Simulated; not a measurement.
**GaAs: the cell at several levels of theory**

Cell and atoms of a free-standing honeycomb monolayer of GaAs are relaxed in turn with PBE, r2SCAN, PBEsol, LDA and HSE06. This is a trial cell built on a prototype, not taken from a measured structure, and it needn't be the compound's ground state.

Code: an electronic-structure code. PAW datasets, plane waves, zero pressure. No spin polarisation and no zero-point or thermal motion; the cell was built from a prototype and may be hypothetical.

### Step 1. The structure to begin with

The sheet's in-plane cell has a = 3.873 Å, b = 3.873 Å (γ = 120.0°), and its outermost atoms lie 0.40 Å apart along the normal. Around Ga lie 3 As at 2.27 Å; around As lie 3 Ga at 2.27 Å.

Coordinates:

```xyz
2
Lattice="3.8733 0.0000 0.0000 -1.9366 3.3544 0.0000 0.0000 0.0000 16.0000" Properties=species:S:1:pos:R:3 pbc="T T F"
Ga    0.0000    2.2362    8.0000
As    1.9366    1.1181    8.4000
```
The sheet repeats along a and b alone.

### Step 2. PBE: cell and atoms

input.yaml reads:

```yaml
crystal:
  lattice:
    - [3.8732761537, 0.0, 0.0]
    - [-1.9366380769, 3.354355545, 0.0]
    - [0.0, 0.0, 16.0]
  atoms:
    - { symbol: Ga, position: [0.3333333333, 0.6666666667, 0.5] }
    - { symbol: As, position: [0.6666666667, 0.3333333333, 0.525] }
  periodic: [true, true, false]
kpoints:
  mp_grid: { grid: [12, 12, 1] }
hamiltonian:
  xc: pbe
scf:
  occupations: { method: fermi_dirac, width: 0.02 }
relax:
  f_tol: 0.005
  cell: {}
output:
  write_density: true
  write_potential: true
  elf: true
  volumetric_format: npy
```

Further steps of the session: r2SCAN: cell and atoms; Relaxing with PBEsol; LDA: cell and atoms; Relaxation with HSE06.

Q: Predict the outcome of this session. Wanted: for each run, a; area; SCF geometries.

**Answer**, as computed:

| level | a (Å) | area (Å²/atom) | SCF geometries |
| --- | --- | --- | --- |
| PBE | 4.043 | 7.078 | 6 |
| r2SCAN | 3.994 | 6.907 | 4 |
| PBEsol | 3.987 | 6.885 | 4 |
| LDA | 3.952 | 6.763 | 6 |
| HSE06 | 4.011 | 6.966 | 4 |

What this shows: From the start to the first minimum the area moved by +9.0 %. The area runs from LDA (least) to PBE (most), a spread of 4.7 %, or 2.3 % in length if all axes shared it alike. The meshes differ: PBE 12×12×1, r2SCAN 6×6×1, PBEsol 6×6×1, LDA 6×6×1, HSE06 6×6×1.

Wall-clock times with 2 atoms in the input: LDA relaxation, 12 s; r2SCAN relaxation, 12 s; PBEsol relaxation, 18 s; PBE relaxation, 20 s; HSE06 relaxation, 67 s. They ran on one NVIDIA H100 GPU, with 2 threads of AMD EPYC 7R13 (Zen 3). Each time covers all that its run computed. The hosts were shared, so the times are rough. The program was a development build.
